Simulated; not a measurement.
Structure: LaN in the CsCl-type structure, at its r2SCAN minimum. Space group Pm-3m (No. 221), cubic; conventional cell a = 3.166 Å, 15.87 Å³ an atom. La is surrounded by 8 N at 2.74 Å; N is surrounded by 8 La at 2.74 Å.

```yaml
crystal:
  lattice:
    - [3.16612, 0.00000, 0.00000]
    - [0.00000, 3.16612, 0.00000]
    - [0.00000, 0.00000, 3.16612]
  atoms:
    - { symbol: La, position: [0.00000, 0.00000, 0.00000] }
    - { symbol: N, position: [0.50000, 0.50000, 0.50000] }
```

The questions ask for values computed with an electronic-structure code on this geometry. Non-magnetic throughout. Whether this structure exists isn't addressed.

Question: Is there a gap with r2SCAN, and of what kind?

Answer: r2SCAN gives no gap: the lowest nominally empty band dips 0.23 eV below the top of the last filled one (its bottom at Γ–X (0.40 of the way from Γ), the top at Γ), so the cell is a metal or semimetal at this level.

Question: Estimate the gap with LDA on 8×8×8.

Answer: With LDA the bands overlap by 0.39 eV (counted from 1, band 8 peaks at Γ and band 9 bottoms out at Γ–X (0.40 of the way from Γ)): no gap.

Question: What does PBE+SOC give for the gap (8×8×8 mesh)?

Answer: PBE+SOC gives no gap: the lowest nominally empty band dips 0.20 eV below the top of the last filled one (its bottom at Γ–X (0.40 of the way from Γ), the top at Γ), so the cell is a metal or semimetal at this level. Spin-orbit coupling itself accounts for +0.19 eV.

Question: Roughly how does the cost of the PBE+SOC run (8×8×8) compare with r2SCAN's (8×8×8)?

Answer: About 2.4 times as much (16 core-seconds against 7 core-seconds, on 2 threads of Intel(R) Xeon(R) Processor @ 2.50GHz (Skylake/Cascade Lake), with other jobs on the host).

Question: What do these levels agree on?

Answer: No level opens a gap, but no hybrid is among them, and semilocal functionals can close a real gap.

Only the levels marked +SOC include spin-orbit coupling.

Where an edge lies off the special points, it is a point of the mesh or the k point where a search put PBE's edge or least direct gap, reused for the other functionals, whose own edges may lie a little apart.

Set aside, since their points miss a band edge that the other levels read or their mesh is too coarse: HSE06+SOC.
